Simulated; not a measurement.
## Nb started on a Sr site and a Ti vacancy, 3.37 Å apart on the ideal sites in cubic perovskite SrTiO3, 39 atoms, charge −1

All numbers come from an electronic-structure code (PAW, plane waves, no spin–orbit coupling) at the single k point (¼, ¼, ¼) without its symmetry partners. The atoms were relaxed with PBEsol in a fixed cell; other functionals are single points on those atoms unless said otherwise. The valence top and gap of the host come from its small cell on a dense mesh, with the band extrema sought between the mesh points, lined up by the mean potential, PBEsol gap 1.85 eV, r²SCAN gap 2.29 eV. The charge correction uses an assumed dielectric constant of 300.

Cell: a = 7.783 Å, b = 7.783 Å, c = 7.783 Å, α = 90.00°, β = 90.00°, γ = 90.00°.

Nearest atoms after relaxation, from the placed atom (for vacancies from the middle of the vacant sites): O at 1.82 Å, O at 1.84 Å, O at 1.93 Å, O at 2.06 Å, O at 2.16 Å, O at 2.96 Å, Ti at 3.03 Å, Ti at 3.13 Å.

Chemical potentials μ are those of reference phases of the elements at zero temperature by the same functional (the usual solids, diamond for C, grey Sn, and the molecules H2, N2, O2, F2, Cl2, Br2 and S8).

```tsv
functional	E(defect) − E(host) − Σ nμ + q·E_VBM (eV)	monopole (eV)	alignment (eV)	formation energy at E_F = VBM (eV)	moment (μB)	wall time, shared host
PBEsol	9.61	0.01	0.45	10.07	0 (no spin)	57 s on 8 threads of Platinum 8488C (relaxation)
r²SCAN	10.49	0.01	0.45	10.95	0 (no spin)	13 s on 8 threads of Platinum 8488C
```

Problem. How does the monopole term follow by hand for this cubic cell?

Solution. q²·α·e²/(4πε₀)/(2εL) with the Madelung constant α = 2.837 and e²/4πε₀ = 14.40 eV·Å: 1 × 2.837 × 14.40 / (2 × 300 × 7.783) = 0.01 eV.

All elements are taken at their own reference at once; growth conditions shift these energies, within the limits that competing phases set.

The ideal cubic host may itself distort, and that gain is in these energies.

The runs had no spin; a d shell or close levels can favour a state with a moment.

One k point and a cell of this size can leave errors of several tenths of an eV in such numbers.

The relaxed Nb is no longer in the roomy environment of a Sr site: its shortest Nb–O contacts, 1.82 and 1.84 Å, are far below the Sr–O distance of the perovskite. Small, highly charged Nb⁵⁺ is badly underbonded there, and the neighbouring Ti vacancy leaves oxygen atoms short of a cation, so a shift towards the vacancy is the probable cause. The Ti neighbours at 3.03 and 3.13 Å, however, are too close for an undistorted Nb-on-Ti arrangement, so complete site exchange cannot be inferred.

Charge −1 is what formal ionic counting gives for Nb⁵⁺ with an empty d shell, whether Nb sits on the Sr or the Ti site. The formation energy remains large and positive for any Fermi level in the gap, chiefly because Sr and Ti are taken from strong bonds to oxygen and returned to their metals, a cost that oxidising Nb only partly repays. r²SCAN gives the higher value, possibly because it binds the oxide more strongly relative to the metals. Without energies for the separated defects, binding between Nb and the vacancy remains undetermined.

Hardware for the timed runs behind this: 8 threads of Arm Neoverse V2 or Intel Xeon Platinum 8488C, plus one NVIDIA GB300 GPU for one of the runs. The machines were shared with other jobs. The program was a development build.
